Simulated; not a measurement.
**Eigenvalues along a path: AgPt**

```
CELL_PARAMETERS angstrom
1.40736 0.81254 4.78469
-1.40736 0.81254 4.78469
0.00000 -1.62508 4.78469
ATOMIC_POSITIONS crystal
Ag 0.00000 0.00000 0.00000
Pt 0.50000 0.50000 0.50000
```

The cell comes from a relaxation on PAW files under the same functional, begun from a database entry that needn't be the ground state.

Computed with an electronic-structure code; functional PBE, non-relativistic. Settings: a Γ-centred 17×17×17 k mesh, Fermi–Dirac smearing of 0.05 eV, no spin polarisation. Methods: LAPW: all electrons, basis error target 0.5 meV/atom.

This run: no relativity.

Path points, in fractions of the reciprocal vectors: Γ (0.000, 0.000, 0.000), T (0.500, 0.500, 0.500), H2 (0.814, 0.186, 0.500), H0 (0.500, -0.186, 0.186), L (0.500, 0.000, 0.000), S0 (0.343, -0.343, 0.000), S2 (0.657, 0.000, 0.343), F (0.500, 0.000, 0.500). The distance column jumps between branches of the path. Levels in eV from the Fermi level; bands 26 to 39, counted from the lowest band of the run. The gap is zero, the pressure 18.32 GPa.

```
# k(1/Å) point b26 b27 b28 b29 b30 b31 b32 b33 b34 b35 b36 b37 b38 b39
0.000 Γ -6.88 -6.17 -4.92 -4.92 -4.25 -4.04 -4.04 -2.69 -2.69 -0.85 -0.85 0.20 5.83 15.12
0.164 - -6.77 -6.12 -4.91 -4.91 -4.28 -4.01 -4.01 -2.72 -2.72 -0.89 -0.89 -0.37 6.56 15.21
0.328 - -6.52 -5.95 -4.88 -4.88 -4.34 -3.90 -3.90 -2.81 -2.81 -1.53 -0.98 -0.98 8.20 15.37
0.492 - -6.31 -5.61 -4.86 -4.86 -4.34 -3.77 -3.77 -2.93 -2.93 -2.70 -1.08 -1.08 10.14 14.38
0.657 T -6.24 -5.38 -4.85 -4.85 -4.22 -3.71 -3.71 -3.34 -2.99 -2.99 -1.12 -1.12 11.60 13.08
1.007 - -5.86 -5.12 -4.94 -4.62 -4.39 -4.39 -3.80 -3.21 -2.52 -2.35 -1.14 -0.90 12.17 13.26
1.358 - -5.57 -5.35 -5.30 -4.96 -4.13 -3.57 -3.49 -3.25 -1.85 -1.12 -0.36 -0.20 12.25 12.73
1.708 - -5.85 -5.48 -5.46 -4.90 -4.31 -3.42 -2.73 -2.30 -2.20 -0.74 1.74 2.82 8.85 9.07
2.059 H2 -5.63 -5.40 -5.19 -4.91 -4.65 -3.00 -2.86 -2.53 -2.18 -1.14 4.81 5.74 6.81 7.12
2.521 H0 -5.63 -5.40 -5.19 -4.91 -4.65 -3.00 -2.86 -2.53 -2.18 -1.14 4.81 5.74 6.81 7.12
2.729 - -5.39 -5.31 -5.12 -4.84 -4.77 -3.60 -2.98 -2.38 -1.95 -1.42 4.80 4.84 7.94 9.22
2.936 - -5.69 -5.42 -4.93 -4.52 -4.45 -4.31 -3.32 -2.07 -1.75 -1.24 3.89 4.03 8.48 9.44
3.144 - -6.09 -5.50 -5.03 -4.55 -4.32 -4.08 -3.30 -2.22 -1.86 -0.32 2.95 3.49 7.78 9.09
3.351 L -6.25 -5.53 -5.24 -4.40 -4.24 -4.05 -2.96 -2.65 -1.76 0.22 2.40 3.29 7.49 8.98
3.678 - -6.11 -5.40 -5.06 -4.38 -4.19 -4.04 -3.32 -3.11 -1.60 -0.38 -0.34 5.25 6.96 9.98
4.005 - -5.85 -5.27 -4.94 -4.78 -4.09 -4.07 -3.96 -3.15 -2.44 -1.49 -1.27 3.77 6.82 11.95
4.332 - -6.42 -5.88 -5.05 -4.68 -4.34 -4.02 -4.01 -2.94 -2.39 -2.02 -0.97 1.83 5.97 15.22
4.658 Γ -6.88 -6.17 -4.92 -4.92 -4.25 -4.04 -4.04 -2.69 -2.69 -0.85 -0.85 0.20 5.83 15.12
5.041 - -6.26 -5.78 -5.12 -4.55 -4.44 -4.03 -3.93 -3.07 -2.22 -2.22 -0.99 2.34 5.87 15.20
5.424 - -5.48 -5.23 -5.11 -5.02 -4.22 -3.78 -3.31 -3.15 -3.07 -1.39 -0.49 5.36 6.35 12.31
5.807 - -5.58 -5.30 -4.98 -4.84 -4.41 -3.89 -3.17 -2.34 -2.33 -1.36 2.07 7.58 7.75 9.64
6.189 S0 -5.63 -5.22 -5.21 -4.96 -4.73 -3.07 -2.82 -2.54 -2.19 -1.21 4.89 5.69 6.84 7.73
6.633 S2 -5.63 -5.22 -5.21 -4.96 -4.73 -3.07 -2.82 -2.54 -2.19 -1.21 4.89 5.69 6.84 7.73
6.809 - -5.91 -5.65 -5.28 -4.95 -4.25 -3.38 -2.44 -2.23 -2.01 -1.03 3.50 6.10 6.57 7.72
6.984 - -6.14 -6.08 -5.59 -4.69 -3.91 -3.69 -2.21 -1.83 -1.30 -0.88 2.24 4.61 6.52 9.64
7.159 - -6.39 -6.28 -5.83 -4.49 -4.25 -3.19 -2.19 -1.35 -0.78 -0.44 1.19 3.37 6.52 9.81
7.335 F -6.50 -6.33 -5.92 -4.42 -4.36 -2.97 -2.18 -1.13 -0.75 0.23 0.54 2.79 6.52 9.82
```

Time and hardware: the run behind this (2 atoms in its input) took 2.2 min of wall time on 2 threads of Arm Neoverse V2, with a peak memory of 2 GiB. The command was `dft run input.yaml --threads 2 --pin off --max-ram 5120MiB --backend cpu --events-out ev --progress --plain --runs-dir out`. The host was shared, so the time is rough. The program was a development build.
